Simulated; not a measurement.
Level of theory: DFT PBE, scalar-relativistic, plane waves, PAW. Settings: cutoff 420 eV, Γ-centred meshes spaced at most about 0.3 Å⁻¹ (2π included), Gaussian smearing. No spin polarisation.

All energies are static (0 K, no zero-point motion).

Question: Order these relaxed structures of Te2Pb3Se by energy, lowest first, with the energy over the lowest of them.
A. Space group Imm2 (No. 44), orthorhombic, a = 4.563 Å, b = 19.333 Å, c = 4.631 Å. Te has 6 Pb at 3.20–3.30 Å; Pb on a site of symmetry m is surrounded by 1 Se at 3.12 Å and 5 Te at 3.20–3.30 Å; Pb on a site of symmetry mm2 is surrounded by 2 Se at 3.01 Å, 2 Te at 3.27 Å and 2 Se at 3.51 Å; around Se lie 4 Pb at 3.01–3.12 Å and 2 Pb at 3.51 Å.
B. Space group P-3m1 (No. 164), trigonal, a = 4.560 Å, c = 11.172 Å. Around Te lie 6 Pb at 3.27 Å; Pb on a site of symmetry 3m is surrounded by 3 Se at 3.14 Å and 3 Te at 3.27 Å; Pb on a site of symmetry -3m has 6 Te at 3.27 Å; Se is surrounded by 6 Pb at 3.14 Å.

Answer: B (0 meV/atom), A (10 meV/atom). Counting Se or Te atoms around Pb (for each partner element, those within 1.25 times its shortest distance or 1.15 times the sum of covalent radii, where it is the nearest in units of that sum or under 1.3; a plus sign parts groups by distance over the sum of covalent radii; a slash parts the counts of unlike sites): B has Pb 6; A has Pb 4+2/6. Origin: A, invented, then shaken at random and relaxed again; B, invented. Shaken at random and relaxed again, B came back.

Spin–orbit coupling, which can matter for Pb and Te, is left out. Cells without such a test can be saddle points. Some types were kept out of the candidates beforehand, so the set may lack a known form.
